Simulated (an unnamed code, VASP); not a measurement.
## TiB2 in VASP and in the unnamed code

File INCAR:

```
SYSTEM = TiB2
PREC     = Accurate       ! precision mode
ENCUT    = 520            ! plane-wave cutoff, eV
EDIFF    = 1E-6           ! SCF threshold, eV
ISMEAR   = -1             ! smearing method
SIGMA    = 0.08           ! smearing width, eV
LREAL    = .FALSE.        ! projectors in reciprocal space
LASPH    = .TRUE.         ! aspherical terms in the spheres
NELM     = 80             ! most SCF steps
ALGO     = Normal         ! electronic algorithm
ISIF     = 2              ! what is computed and relaxed
LWAVE    = .FALSE.        ! write WAVECAR
LCHARG   = .FALSE.        ! write CHGCAR
GGA      = PS             ! functional
NBANDS   = 16             ! bands
```

Contents of KPOINTS:

```
regular mesh
0
G
  11 11 9
  0 0 0
```

Contents of POSCAR:

```
TiB2
1.0
    2.6145650033      0.0000000000      0.0000000000
   -1.3072825016      2.2642797127      0.0000000000
    0.0000000000      0.0000000000      2.6302059342
Ti B
1 2
Direct
    0.0000000000      0.0000000000      0.0000000000
    0.3333333333      0.6666666667      0.5000000000
    0.6666666667      0.3333333333      0.5000000000
```

Input for the unnamed code:

```yaml
crystal:
  lattice:
    - [2.6145650033, 0.0, 0.0]
    - [-1.3072825016, 2.2642797127, 0.0]
    - [0.0, 0.0, 2.6302059342]
  atoms:
    - { symbol: Ti, position: [0.0, 0.0, 0.0] }
    - { symbol: B, position: [0.3333333333, 0.6666666667, 0.5] }
    - { symbol: B, position: [0.6666666667, 0.3333333333, 0.5] }
kpoints:
  mp_grid: { grid: [11, 11, 9] }
scf:
  occupations: { method: fermi_dirac, width: 0.08 }
hamiltonian:
  xc: pbesol
  pseudopotentials: { kind: paw, source: dft }
output:
  forces: true
  stress: true
  eigenvalues: true
```

Change from the starting cell: volume scaled by 0.62, PAW files, source dft.

Alike in both runs: task single point; functional PBEsol; k mesh 11 × 11 × 9; occupations fermi-dirac, width 0.08 eV; no spin polarisation.

|  | VASP | unnamed code |
| --- | --- | --- |
| version | VASP 6.6.1 | unnamed code |
| potentials or method | VASP PAW PBE potentials, release 64 (Ti_sv, B) | PAW with other files of the unnamed code's library (source dft), scalar-relativistic |
| plane-wave cutoff (eV) | 520 | 740 |
| valence electrons in the cell | 18 | 18 |

```tsv
	VASP	unnamed code	unnamed code less VASP
pressure (GPa)	313.1	314.3	+1.19
largest component of the traceless stress (GPa)	0.94	0.11	-0.822
```

The functional is the same, so the differences come from potentials, cutoffs and numerics.

Caveats: the cell as given lies far from equilibrium; so large a pressure means that the cell lies far from this level's equilibrium, or that cutoff or potentials fall short (VASP); the potentials were made for another functional, which shifts forces and pressure (VASP).

Run times:

- unnamed code: 1.3 s of wall time on 1 thread of an Intel Xeon 6975P-C (Granite Rapids), started by `dft run input.yaml --threads 1 --pin off --max-ram 3072MiB --backend cpu --events-out ev --progress --plain --runs-dir out`.

Each run was timed once on a host shared with other jobs, which can slow it. A run may also have computed things that aren't shown. The unnamed code was a development build. These times show the scale of the cost.
